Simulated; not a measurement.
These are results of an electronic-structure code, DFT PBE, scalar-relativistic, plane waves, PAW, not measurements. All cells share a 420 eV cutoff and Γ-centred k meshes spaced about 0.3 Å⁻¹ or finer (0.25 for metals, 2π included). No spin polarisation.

These are static total energies at zero pressure.

Compare these two cells of Si₃B₅, each relaxed at this level.

1.

```xyz
8
Lattice="4.5261 0.0000 0.0000 0.0000 4.5261 0.0000 0.0000 0.0000 4.5261" Properties=species:S:1:pos:R:3 pbc="T T T"
Si    2.2630    2.2630    0.0000
Si    2.2630    0.0000    2.2630
Si    0.0000    2.2630    2.2630
B     0.0000    0.0000    0.0000
B     0.9885    3.5375    3.5375
B     3.5375    0.9885    3.5375
B     3.5375    3.5375    0.9885
B     0.9885    0.9885    0.9885
```

2.

```xyz
8
Lattice="4.2354 0.0000 0.0000 0.0000 4.2354 0.0000 0.0000 0.0000 4.5559" Properties=species:S:1:pos:R:3 pbc="T T T"
Si    2.1177    0.0000    4.0852
Si    0.0000    2.1177    4.0852
Si    0.0000    0.0000    1.2929
B     1.2048    1.2048    2.5635
B     3.0305    3.0305    2.5635
B     3.0305    1.2048    2.5635
B     1.2048    3.0305    2.5635
B     2.1177    2.1177    1.4384
```

**Question.** Which would you expect to be lower, and how large is the difference?

**Answer.** Cell 1 is lower, by 118 meV/atom. Cell 1 has Si and B ordered on diamond sites, space group P-43m (No. 215), 11.6 Å³/atom and no gap on its mesh; cell 2 has space group P4mm (No. 99), 10.2 Å³/atom and no gap. Counting B atoms around Si (those within 1.25 times the shortest such distance or 1.15 times the sum of covalent radii, 1.27 where that leaves under three), cell 1 and cell 2 both have Si 4. Cell 1 and cell 2 both hold B–B units of three or more atoms. The lower one is the more open, so pressure narrows the difference. Even the lower one lies +0.50 eV/atom against the reference forms of the elements (uncorrected), so neither is stable at this level. Both come from trial cells of a structure search, whose lowest cell (C2, 10.9 Å³/atom) lies 210 meV/atom below the lower of the two.

With atoms moved at random, cell 1 came back. Cell 2 had no clear such test and can be a saddle point. Some candidate types were left out of the draw beforehand, so a known form may be missing.

Cost: 3 of the runs behind this (PBE cell relaxation; inputs of 8 atoms) took 7.7 to 64 s of wall time each, on one thread of AMD EPYC 9R45 (Zen 5). Launch command: `dft run input.yaml --threads 1 --pin off --max-ram 2560MiB --backend cpu --events-out ev --progress --plain --runs-dir out`. The hosts were shared with other jobs. The program was a development build.
